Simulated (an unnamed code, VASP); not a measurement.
**Ir in VASP and in the unnamed code**

File INCAR:

```
ALGO = Fast
EDIFF = 1E-6
EDIFFG = -0.04
ENCUT = 600
GGA = PS
IBRION = 2
ISIF = 3
ISMEAR = 0
LASPH = True
LCHARG = False
LREAL = False
LWAVE = False
NELM = 80
NSW = 90
PREC = Accurate
SIGMA = 0.1
```

File KPOINTS:

```
k-points
0
Gamma
  6 6 4
```

The input POSCAR:

```
Ir
1.0
    3.4412818680      0.0000000000      0.0000000000
   -1.7206409340      2.9802375193      0.0000000000
    0.0000000000      0.0000000000      5.6781150822
Ir
4
Direct
    0.3333333333      0.6666666667      0.4375000000
    0.6666666667      0.3333333333      0.9375000000
    0.6666666667      0.3333333333      0.5625000000
    0.3333333333      0.6666666667      0.0625000000
```

Input for the unnamed code:

```yaml
crystal:
  lattice:
    - [3.441281868, 0.0, 0.0]
    - [-1.720640934, 2.9802375193, 0.0]
    - [0.0, 0.0, 5.6781150822]
  atoms:
    - { symbol: Ir, position: [0.3333333333, 0.6666666667, 0.4375] }
    - { symbol: Ir, position: [0.6666666667, 0.3333333333, 0.9375] }
    - { symbol: Ir, position: [0.6666666667, 0.3333333333, 0.5625] }
    - { symbol: Ir, position: [0.3333333333, 0.6666666667, 0.0625] }
basis:
  ecutwfc: 420
kpoints:
  mp_grid: { grid: [6, 6, 4] }
hamiltonian:
  xc: pbesol
scf:
  occupations: { method: gaussian, width: 0.1 }
  lower_state_search: "off"
output:
  forces: true
  stress: true
  eigenvalues: true
relax:
  adjacent_minimum: "off"
  f_tol: 0.04
  max_steps: 70
  cell: { stress_tol: 0.4 }
```

Alike in both runs: task relaxation of cell and atoms; functional PBEsol; k mesh 6 × 6 × 4; occupations gaussian, width 0.1 eV; no spin polarisation.

|  | VASP | unnamed code |
| --- | --- | --- |
| version | VASP 6.6.1 | unnamed code |
| potentials or method | VASP PAW PBE potentials, release 64 (Ir) | scalar-relativistic, plane waves, PAW |
| plane-wave cutoff (eV) | 600 | 420 |
| valence electrons in the cell | 36 | 68 |

The unnamed code gave:

| Quantity | Value |
| --- | --- |
| gap on the k mesh at the Fermi level, each at its own relaxed structure (eV) | none |
| relaxed volume (Å³/atom) | 20.93 |
| relaxed cell length with the largest relative difference (Å) | 6.232 |
| energy change over the relaxation (meV/atom) | -2519 |

Question: Which values does VASP return?

Answer: gap on the k mesh at the Fermi level, each at its own relaxed structure (eV): none; relaxed volume (Å³/atom): 20.91; relaxed cell length with the largest relative difference (Å): 6.223; energy change over the relaxation (meV/atom): -2389.

A gap of «none» marks a metal or a gap that the smearing closes. The two sets of potentials don't hold the same shells in valence.

Caveats: the volume moved by over 15 %; the PAW data sets were made with another functional, which shifts forces and pressure a little (VASP). The runs have no spin-orbit coupling, so splittings on Ir are missing.
